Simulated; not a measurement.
## Mn, diamond: geometry optimisation

Theory: DFT, r2SCAN, plane waves (500 eV) with PAW, scalar-relativistic. (PAW data from PBE, frozen cores regenerated.)

k-point mesh 11×11×11, Fermi-Dirac smearing 0.05 eV, starting moments 3.00, -3.00 μB. Cell and atoms relax.

Starting structure:

```cif
data_structure
_symmetry_space_group_name_H-M 'P 1'
_symmetry_Int_Tables_number 1
_cell_length_a 3.5533
_cell_length_b 3.5533
_cell_length_c 3.5533
_cell_angle_alpha 60.000
_cell_angle_beta 60.000
_cell_angle_gamma 60.000
_cell_volume 31.72
loop_
_atom_site_label
_atom_site_type_symbol
_atom_site_fract_x
_atom_site_fract_y
_atom_site_fract_z
_atom_site_occupancy
Mn1 Mn 0.12500 0.12500 0.12500 1
Mn2 Mn 0.87500 0.87500 0.87500 1
```

Problem. What cell does the relaxation end in?

Solution. Fd-3m (spin ignored) with a = 5.535 Å; 21.19 Å³ per atom against 15.86 at the start (33.6 %).

Problem. How much energy does the relaxation gain?

Solution. 182.4 meV per atom.

Problem. Which magnetic state does it end in?

Solution. antiferromagnetic, largest moment 3.54 μB in the atomic sphere; moments 3.54, -3.54 μB.

Timing: the r2SCAN relaxation behind this (2 atoms in its input) took 3.1 min of wall time on one thread of Intel Xeon Platinum 8259CL (Skylake/Cascade Lake). The host was shared, so the time is rough. The program was a development build.
